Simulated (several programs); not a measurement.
## Many methods on one cell: GaAs (honeycomb monolayer)

GaAs as a honeycomb monolayer, relaxed with r2SCAN in the unnamed code, was computed with several methods. The sheet's in-plane cell has a = 3.994 Å, b = 3.994 Å (γ = 120.0°), and its outermost atoms lie 0.52 Å apart along the normal. Around Ga lie 3 As at 2.36 Å; around As lie 3 Ga at 2.36 Å. Values at 0 K without nuclear motion; spin polarisation is off, and the phase may be a hypothetical one.

```cif
data_structure
_symmetry_space_group_name_H-M 'P 1'
_symmetry_Int_Tables_number 1
_cell_length_a 3.9939
_cell_length_b 3.9939
_cell_length_c 24.6000
_cell_angle_alpha 90.000
_cell_angle_beta 90.000
_cell_angle_gamma 120.000
_cell_volume 339.83
loop_
_atom_site_label
_atom_site_type_symbol
_atom_site_fract_x
_atom_site_fract_y
_atom_site_fract_z
_atom_site_occupancy
Ga1 Ga 0.33333 0.66667 0.32285 1
As1 As 0.66667 0.33333 0.34382 1
```
Two periodic directions, a and b.

Gaps and times are for a single point on this cell. Times are rough, from shared hosts (AMD EPYC 7R13 Processor; Arm Neoverse V1; NVIDIA H100 80GB HBM3), and each method has its own mesh and cell size. PM6 (MOPAC), PM7 (MOPAC), GFN1-xTB (tblite), GFN2-xTB (tblite) treat a cluster of cells at its zone centre, which samples few k points: where these miss a band edge, the gap comes out too large for that reason alone. Gaps from k meshes are read at a limited set of points (mesh, symmetry points, PBE's band edges), so each method's own least gap may be somewhat smaller. Force fields have no electrons; where one was fitted to this phase, its volume and modulus reflect the fit. xTB and the PM methods were fitted mostly to molecules, and can miss a solid's gap by electronvolts. Minimal bases can be far off for gaps. Times of the plane-wave ladder aren't listed, since it ran on unlike processors and cards. GLLB-SC's gap includes the derivative discontinuity. d marks a direct gap, i an indirect one (no mark: not told apart).

| method | kind | gap (eV) | atoms computed | processor time |
| --- | --- | --- | --- | --- |
| GaAs.bop.table (LAMMPS) | force field | – | 2 | – |
| PM6 (MOPAC) | semi-empirical | 4.51 | cluster | – |
| PM7 (MOPAC) | semi-empirical | 6.08 | cluster | – |
| GFN1-xTB (tblite) | tight binding | 1.31 | cluster | – |
| GFN2-xTB (tblite) | tight binding | 1.42 | cluster | – |
| PBE/single zeta (GPAW) | small basis | 0.77 i | 2 | – |
| light PBE (260 eV and a coarse mesh) | light plane-wave | 1.17 i | 2 | 3.6 s |
| LDA | semilocal | 1.01 i | 2 | – |
| PBE | semilocal | 1.20 i | 2 | – |
| PBE+SOC | semilocal | 1.20 i | 2 | – |
| GLLB-SC (GPAW) | model potential | 2.32 | 2 | – |
| LC-ωPBE | hybrid | 6.65 i | 2 | – |
| r2SCANh | hybrid | 2.18 i | 2 | – |
| HSE06 | hybrid | 2.06 i | 2 | – |
| r2SCAN | semilocal | 1.67 i | 2 | – |
| HSE06+SOC | hybrid | 2.06 i | 2 | – |
| PBE0 | hybrid | 2.70 i | 2 | – |

Against HSE06 (2.06 eV) and with closed or daggered gaps left aside, the nearest gap at the points sampled is that of HSE06+SOC (0.00 eV) and the farthest that of LC-ωPBE (+4.59 eV). HSE06 is only a yardstick of convenience, and nearness to it can be luck.

Only the rows marked +SOC include spin-orbit coupling.
